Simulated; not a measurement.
Method: DFT PBE, scalar-relativistic, plane waves, PAW. All cells share a 420 eV cutoff and Γ-centred k meshes spaced at most about 0.3 Å⁻¹ (about 0.25 or finer for metals, 2π included). No spin polarisation.

Each guess is relaxed in cell and atoms at zero pressure, on a coarse mesh first where it starts far from rest and then on a converged one. The steps can't lower the symmetry of the start, but it can rise. Energies are static (0 K, no zero-point motion).

Two unrelaxed guesses for In₂P:

A.

Space group I4_1/amd:1 (No. 141). a = 6.528 Å, b = 6.528 Å, c = 4.520 Å, α = 90.00°, β = 90.00°, γ = 90.00°
```json
{"atom": "In", "site": "8d", "symmetry": ".2/m.", "x": "0.0000", "y": "0.7500", "z": "0.6250"}
{"atom": "P", "site": "4a", "symmetry": "-4m2", "x": "0.0000", "y": "0.0000", "z": "0.0000"}
```

B.

Space group Fmmm (No. 69). a = 4.872 Å, b = 4.995 Å, c = 8.529 Å, α = 90.00°, β = 90.00°, γ = 90.00°
```json
{"atom": "In", "site": "8d", "symmetry": ".2/m.", "x": "0.2500", "y": "0.0000", "z": "0.2500"}
{"atom": "P", "site": "4b", "symmetry": "mmm", "x": "0.5000", "y": "0.0000", "z": "0.0000"}
```

**Question.** Do they relax into the same structure? If not, which is lower?

**Answer.** No. A ends lower, by 126 meV/atom. A: I4_1/amd at 16.1 Å³/atom → I4_1/amd at 26.1 Å³/atom; B: Fmmm at 17.3 Å³/atom → Fmmm at 29.0 Å³/atom. Counting P atoms around In (those within 1.25 times the shortest such distance or 1.15 times the sum of covalent radii), the end of A and the end of B both have In 2. End of A. Conventional cell: a = 8.659 Å, c = 4.176 Å. In is surrounded by 2 P at 2.67 Å, 4 In at 3.23 Å and 2 P at 3.39 Å; P has 4 In at 2.67 Å and 4 In at 3.39 Å. End of B. Conventional cell: a = 6.027 Å, b = 7.167 Å, c = 8.053 Å. In is surrounded by 2 P at 2.70 Å and 2 In at 3.01 Å; around P lie 4 In at 2.70 Å.

Ends held by symmetry can be saddle points. Neither end is the lowest form computed: that has space group P3_121 (No. 152) and lies 17 meV/atom below the better end. Even the lowest of the cells shown lies +0.22 eV/atom against the elements. In Fmmm an odd number of electrons in the primitive cell allows no gap without spin; a larger cell or a magnetic state could open one. Some types were kept out of the candidates beforehand, so the set may lack a known form.
